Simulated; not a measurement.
# Equation of state of rhodium, fcc

Method: DFT, PBEsol, plane waves (420 eV) with PAW, scalar-relativistic. (PAW data from PBE, frozen cores regenerated.)

The cell is scaled uniformly from the relaxed one, with fractional coordinates and shape fixed. Energies are extrapolated to zero smearing, pressures are those at the given smearing. Magnetic state: spin not included.

| V (Å³/atom) | E − E₀ (meV/atom) | P (GPa) |
| --- | --- | --- |
| 11.898 | 226.2 | 51.81 |
| 12.439 | 90.7 | 30.21 |
| 12.980 | 19.9 | 13.27 |
| 13.521 | 0.0 | -0.01 |
| 14.061 | 19.9 | -10.40 |
| 14.602 | 70.9 | -18.49 |
| 15.143 | 146.1 | -24.76 |

Q: Fit a third-order Birch-Murnaghan equation.

A: V₀ = 13.50 Å³/atom, B₀ = 295 GPa, B₀′ = 5.1.

Run times: 7 timed runs behind this (PBEsol equation of state) took 1.7 to 1.8 s of wall time each (median 1.8 s), on 4 threads (processor not recorded). The program was a development build.
